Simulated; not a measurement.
This InGa3N4 structure is the end of a relaxation. The cell was found from a structure generator's guess, not taken from experiment.

Theory: DFT PBE, scalar-relativistic, plane waves, PAW. Cutoff 420 eV, Γ-centred mesh, Gaussian smearing, no spin polarisation.

```yaml
crystal:
  lattice:
    - [3.29411, 0.00000, 0.00000]
    - [0.00000, 3.29411, 0.00000]
    - [0.00000, 0.00000, 9.39751]
  atoms:
    - { symbol: In, position: [0.00000, 0.00000, 0.00000] }
    - { symbol: Ga, position: [0.50000, 0.50000, 0.26405] }
    - { symbol: Ga, position: [0.00000, 0.00000, 0.50000] }
    - { symbol: Ga, position: [0.50000, 0.50000, 0.73595] }
    - { symbol: N, position: [0.50000, 0.00000, 0.14743] }
    - { symbol: N, position: [0.00000, 0.50000, 0.38215] }
    - { symbol: N, position: [0.50000, 0.00000, 0.61785] }
    - { symbol: N, position: [0.00000, 0.50000, 0.85257] }
```

Energies over the elements count from the elements' standard structures at the same level (N₂ as a molecule), with no fitted energy shifts.

**Question.** Find its symmetry and describe it.

**Answer.** P-4m2 (No. 115), with In and Ga ordered on zinc blende sites. Conventional cell: a = 3.294 Å, c = 9.398 Å. In is surrounded by 4 N at 2.15 Å; Ga on a site of symmetry 2mm has 4 N at 1.98–1.99 Å; Ga on a site of symmetry -4m2 has 4 N at 1.98 Å; N on its first site has 2 Ga at 1.98 Å and 2 In at 2.15 Å; 1 more site not described.

**Question.** What is its formation energy per atom?

**Answer.** −0.262 eV/atom. It lies below the elements, which doesn't yet make it stable against other compounds or structures.

**Question.** Is it a metal?

**Answer.** No, the gap on the 8×8×4 mesh is 0.74 eV.

The last run used an 8×8×4 mesh (in the run's order of axes) for its 8-atom cell and Gaussian smearing of 0.02 eV. Kohn–Sham gaps at this level usually fall short of measured ones. Symmetry constrained the relaxation, so the result can be a saddle point.

Wall times with 8 atoms in the input, where recorded: PBE single point (2 runs), 16 to 56 s each; PBE cell relaxation (2 runs), 1.8 to 2 min each. They ran on one thread of Intel Xeon at 2.5 GHz (Skylake/Cascade Lake). Launch command: `dft run input.yaml --threads 1 --pin off --max-ram 2560MiB --backend cpu --events-out ev --progress --plain --runs-dir out`. The times give a sense of scale, and aren't a controlled comparison. The hosts were shared with other jobs. The program was a development build.
